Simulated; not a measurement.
Free-standing sheet of LaP, relaxed with PBE+D3(BJ):

```
CELL_PARAMETERS angstrom
4.09691 0.00000 0.00000
0.00000 4.09691 0.00000
0.00000 0.00000 28.00000
ATOMIC_POSITIONS crystal
La 0.00000 0.00000 0.49999
P 0.50000 0.50000 0.50001
```

All runs: unnamed code, plane waves and PAW. First level: PBE+D3(BJ), scalar-relativistic. Settings: cutoff 420 eV, Γ-centred mesh 10×10×1 on the computed 2-atom cell, Gaussian smearing of 0.01 eV; no spin polarisation. No periodic images along c.

| Property | Result |
| --- | --- |
| Band gap on the sampled k points | 0.08 eV |
| Least direct gap | 0.08 eV (the gap is direct) |
| Ionisation potential from the Kohn-Sham band edge | 3.32 eV |
| Electron affinity from the Kohn-Sham band edge | 3.24 eV |

Task: What does PBE+D3(BJ) with spin-orbit coupling give at the same atoms (10×10×1 mesh, 420 eV)?

Result: Band gap on the sampled k points 0.03 eV; least direct gap 0.03 eV (the gap is direct); ionisation potential from the Kohn-Sham band edge 3.27 eV; electron affinity from the Kohn-Sham band edge 3.24 eV.

Empty f levels come out too low without a Hubbard U and can form the conduction band's edge or flat bands above it. The sheet is a generated trial structure of the square type, which may not exist. Gaps are read on the k points sampled, so a band crossing between them can be missed.

Spin-orbit coupling narrows the gap by 0.05 eV: against the vacuum the valence top moves by +0.05 eV and the conduction bottom by 0.00 eV.

Wall time of the runs with 2 atoms in the input: PBE+D3(BJ) single point, 28 s; PBE+D3(BJ) single point with spin-orbit coupling, 83 s. They ran on 2 threads of Intel Xeon Platinum 8488C (Sapphire Rapids). The times give a sense of scale, and aren't a controlled comparison. The hosts were shared, so the times are rough. The program was a development build.
